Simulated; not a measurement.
All numbers below come from DFT PBE, scalar-relativistic, plane waves, PAW. Settings: cutoff 420 eV, Γ-centred meshes spaced at most about 0.3 Å⁻¹, and about 0.25 Å⁻¹ or finer for metals (2π included), Gaussian smearing. No spin polarisation.

These are static total energies at zero pressure.

Two forms of Ga2Te3O were relaxed alike.

A.

```yaml
crystal:
  lattice:
    - [3.97370, 0.00000, 0.00000]
    - [-1.98685, 3.44133, 0.00000]
    - [0.00000, 0.00000, 10.06338]
  atoms:
    - { symbol: Ga, position: [0.66667, 0.33333, 0.09687] }
    - { symbol: Ga, position: [0.33333, 0.66667, 0.90313] }
    - { symbol: Te, position: [0.00000, 0.00000, 0.50000] }
    - { symbol: Te, position: [0.66667, 0.33333, 0.70566] }
    - { symbol: Te, position: [0.33333, 0.66667, 0.29434] }
    - { symbol: O, position: [0.00000, 0.00000, 0.00000] }
```

B.

```yaml
crystal:
  lattice:
    - [2.07037, -5.57451, 0.00000]
    - [2.07037, 5.57451, 0.00000]
    - [0.00000, 0.00000, 9.04324]
  atoms:
    - { symbol: Ga, position: [0.83890, 0.16110, 0.00000] }
    - { symbol: Ga, position: [0.16110, 0.83890, 0.00000] }
    - { symbol: Te, position: [0.50000, 0.50000, 0.15560] }
    - { symbol: Te, position: [0.50000, 0.50000, 0.84440] }
    - { symbol: Te, position: [0.00000, 0.00000, 0.50000] }
    - { symbol: O, position: [0.50000, 0.50000, 0.50000] }
```

Question: Which is lower in energy, and by how much?

Answer: A is lower, by 131 meV/atom. A has space group P-3m1 (No. 164), 22.9 Å³/atom and no gap on its mesh; B has space group Cmmm (No. 65), 34.8 Å³/atom and no gap. The shortest distance is 2.49 Å (Ga–O) in A and 2.07 Å (Te–O) in B. B holds Te–Te pairs (shortest 2.81 Å); in A the shortest Te–Te distance is 3.09 Å, near bonding range too. In A, Ga has 3 O at 2.49 Å, 3 Ga at 3.01 Å and 3 Te at 3.04 Å; Te on a site of symmetry -3m has 6 Te at 3.09 Å; O has 6 Ga at 2.49 Å; 1 more site not described. In B, around Ga lie 2 Ga at 2.87 Å and 4 Te at 3.08 Å; Te on a site of symmetry mm2 has 1 Te at 2.81 Å, 4 Ga at 3.08 Å and 1 O at 3.11 Å; O has 2 Te at 2.07 Å and 2 Te at 3.11 Å; 1 more site not described. Both come from invented guesses.

Weakly bound directions are ill-defined at this level, which has no dispersion term (Cmmm), and this can change margins and order among such cells. These runs have no spin–orbit coupling, which can matter for Te. Cells relaxed within their symmetry can be saddle points.
